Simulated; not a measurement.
Theory: DFT PBE, scalar-relativistic, plane waves, PAW. Settings: cutoff 420 eV, Γ-centred meshes spaced at most about 0.3 Å⁻¹, and about 0.25 Å⁻¹ or finer for metals (2π included), Gaussian smearing. No spin polarisation.

Temperature and zero-point effects are left out.

Two forms of BeTe4 were relaxed alike.

A.

Space group C2/m (No. 12). a = 5.593 Å, b = 3.836 Å, c = 13.263 Å, α = 90.00°, β = 97.83°, γ = 90.00°
| atom | site | symmetry | x | y | z |
| --- | --- | --- | --- | --- | --- |
| Be | 2a | 2/m | 0.0000 | 0.0000 | 0.0000 |
| Te | 4i | m | 0.7995 | 0.5000 | 0.8746 |
| Te | 4i | m | 0.5464 | 0.5000 | 0.6050 |

B.

Space group I-43m (No. 217). a = 6.620 Å, b = 6.620 Å, c = 6.620 Å, α = 90.00°, β = 90.00°, γ = 90.00°
```
atom  site  symmetry       x       y       z
  Be    2a      -43m  0.0000  0.0000  0.0000
  Te    8c       .3m  0.2113  0.2113  0.2113
```

Task: Which is lower in energy, and by how much?

Result: A is lower, by 111 meV/atom. A has space group C2/m (No. 12), 28.2 Å³/atom and no gap on its mesh; B has space group I-43m (No. 217), 29.0 Å³/atom and no gap. Counting Te atoms around Be (those within 1.25 times the shortest such distance or 1.15 times the sum of covalent radii), A has Be 6 and B has Be 4. A holds Te–Te pairs (shortest 2.76 Å); in B the shortest Te–Te distance is 3.39 Å, near bonding range too. Even the lower one lies +0.14 eV/atom against the reference forms of the elements (uncorrected), so neither is stable at this level. Both come from invented guesses. The lowest form computed isn't among them: it has space group R3m (No. 160), 30.6 Å³/atom and lies 144 meV/atom below the best shown.

Weakly bound directions are ill-defined at this level, which has no dispersion term (C2/m), and this can change margins and order among such cells. These runs have no spin–orbit coupling, which can matter for Te. Cells relaxed within their symmetry can be saddle points. Some candidate types were left out of the draw beforehand, so a known form may be missing.
